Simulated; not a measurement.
Structure: Al4SbP3, ordered on the zincblende lattice (Amm2) with 8 atoms a cell, at its r2SCAN minimum. It is orthorhombic, Amm2 (No. 38); a = 3.994 Å, b = 8.000 Å, c = 11.305 Å in the conventional setting, 22.57 Å³ an atom. P is surrounded by 4 Al at 2.40–2.44 Å; P is surrounded by 4 Al at 2.36–2.45 Å; Sb is surrounded by 4 Al at 2.56–2.58 Å; Al is surrounded by 4 P at 2.44–2.45 Å; Al is surrounded by 3 P at 2.40 Å and 1 Sb at 2.58 Å; Al is surrounded by 2 P at 2.36 Å and 2 Sb at 2.56 Å.

```
P Sb Al
1.0
     3.99361    0.00000    0.00000
     0.00000    4.00021    5.65230
     0.00000   -4.00021    5.65230
P Sb Al
3 1 4
Direct
  0.00000 0.00040 0.00040
  0.50000 0.99819 0.50123
  0.50000 0.50123 0.99819
  0.00000 0.50081 0.50081
  0.50000 0.87670 0.87670
  0.00000 0.89633 0.36716
  0.00000 0.36716 0.89633
  0.50000 0.35918 0.35918
```

The questions ask for values computed with a plane-wave code on this geometry. All values are calculated for a non-magnetic cell, which may be hypothetical.

Problem. What gap does PBE give, and where are the band edges?

Solution. PBE gives an indirect gap of 0.45 eV, from Γ to T; the least direct gap is 0.57 eV at Γ.

Problem. Estimate the gap with PBE+SOC on 6×4×4.

Solution. The PBE+SOC gap is indirect, 0.40 eV (Γ to T), below the direct gap of 0.51 eV at Γ. The gap differs by -0.05 eV from PBE's.

Problem. What does r2SCAN give for the gap (6×4×4 mesh)?

Solution. With r2SCAN the valence top lies at Γ and the conduction bottom at T, 0.71 eV higher; the smallest vertical gap, at Γ, is 0.86 eV. The gap differs by +0.26 eV from PBE's.

Problem. How does the gap change from PBE to HSE06 (4×2×2)?

Solution. HSE06 gives an indirect gap of 1.03 eV, from Γ to T; the least direct gap is 1.17 eV at Γ. The gap differs by +0.58 eV from PBE's.

Problem. What do these levels agree on?

Solution. r2SCAN covers 46 % of the step from PBE to HSE06. For gaps to 0.1 eV, spin-orbit coupling (up to 0.05 eV here) is at the margin. Among these functionals the gap stays indirect.

Only the levels marked +SOC include spin-orbit coupling.

The meshes of the hybrids are coarse, so their gaps aren't converged to the digits shown.

Time and hardware: 7 timed runs behind this (inputs of 8 atoms) needed 8.1 to 36 s of wall time each (median 25 s), on 2 threads of AMD EPYC 7R13 (Zen 3), plus one NVIDIA H100 GPU for 3 of the runs. Of these: r2SCAN single point, 12 s on 2 threads; PBE band structure, 15 s on 2 threads; HSE06 single point, 26 s on one NVIDIA H100 GPU, with 2 threads; PBE relaxation, 32 s on 2 threads; r2SCAN relaxation, 36 s on 2 threads. Launch command of the longest: `dft run input.yaml --threads 2 --pin off --max-ram 20275MiB --backend cpu --events-out ev --progress --plain --runs-dir out`. Each time covers all that its run computed. The hosts were shared with other jobs. The program was a development build.
